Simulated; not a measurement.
## Pressure against volume in Ta₄Al

The cell was found from a proposed guess, not taken from experiment.

These are results of an electronic-structure code, DFT PBE, scalar-relativistic, plane waves, PAW, not measurements. Cutoff 420 eV, Γ-centred 12×12×12 mesh (5-atom cell), Gaussian smearing of 0.10 eV, no spin polarisation.

```yaml
crystal:
  lattice:
    - [-1.70147, 1.70147, 7.64543]
    - [1.70147, -1.70147, 7.64543]
    - [1.70147, 1.70147, -7.64543]
  atoms:
    - { symbol: Ta, position: [0.19676, 0.19676, 0.00000] }
    - { symbol: Ta, position: [0.80324, 0.80324, 0.00000] }
    - { symbol: Ta, position: [0.59561, 0.59561, 0.00000] }
    - { symbol: Ta, position: [0.40439, 0.40439, 0.00000] }
    - { symbol: Al, position: [0.00000, 0.00000, 0.00000] }
```

The cell was set to several volumes, with shape and atoms relaxed at each where symmetry leaves them free. Pressure is positive in compression, and energies count from the lowest row. No row has a gap on its mesh.

```csv
row,V (Å³/atom),P (GPa),ΔE (meV/atom)
1,15.582,28.76,170.9
2,16.113,19.85,90.8
3,16.644,?,?
4,17.176,5.63,9.0
5,17.707,-0.02,0.0
6,18.238,-4.92,8.4
7,18.769,-9.15,31.9
8,19.477,-13.88,83.2
```

**Question.** Find B = −V·ΔP/ΔV from rows 4 and 6 and from rows 1 and 2, and from the two its slope B′ and its value B0 at zero pressure.

**Answer.** Rows 4 and 6 give −(17.176 + 18.238)/2 × (-4.92 − (5.63))/(18.238 − 17.176) = 175.9 GPa at a mean pressure of 0.35 GPa. Rows 1 and 2 give −(15.582 + 16.113)/2 × (19.85 − (28.76))/(16.113 − 15.582) = 265.9 GPa at a mean pressure of 24.30 GPa. So B′ = (265.9 − 175.9)/(24.30 − (0.35)) = 3.76 and B0 = 175.9 − 3.76 × (0.35) = 174.6 GPa. A third-order Birch–Murnaghan fit to all the energies gives B0 = 175.1 GPa and B′ = 3.9.

**Question.** Estimate the pressure and energy of row 3.

**Answer.** From row 5, V0 = 17.707 × (1 + (-0.02)/174.6) = 17.705 Å³/atom. Murnaghan's form P = (B0/B′)·[(V0/V)^B′ − 1] gives (174.6/3.76) × [(17.705/16.644)^3.76 − 1] = 12.15 GPa; the computed pressure is 12.19 GPa, so the estimate is off by -0.04 GPa. The work of compression from row 4, with the mean of the two pressures, gives ΔE = 9.0 + (12.15 + 5.63)/2 × (17.176 − 16.644)/160.2 × 1000 = 38.5 meV/atom (1 eV/Å³ = 160.2 GPa); the computed value is 38.1 meV/atom.

Spin–orbit coupling, which can matter for Ta, is left out. All volumes keep the k mesh of the relaxed cell. A later test with randomly moved atoms came back to the same energy, though modes that don't fit the test's cell weren't probed.

Wall times with 5 atoms in the input, where recorded: PBE cell relaxation (2 runs), 31 to 93 s each; PBE fixed-volume relaxation (7 runs), 1.8 to 2.2 min each. They ran on one thread of Intel Xeon at 2.7 GHz. Launch command: `dft run input.yaml --threads 1 --pin off --max-ram 2560MiB --backend cpu --events-out ev --progress --plain --runs-dir out`. The times give a sense of scale, and aren't a controlled comparison. The hosts were shared, and the program was a development build.
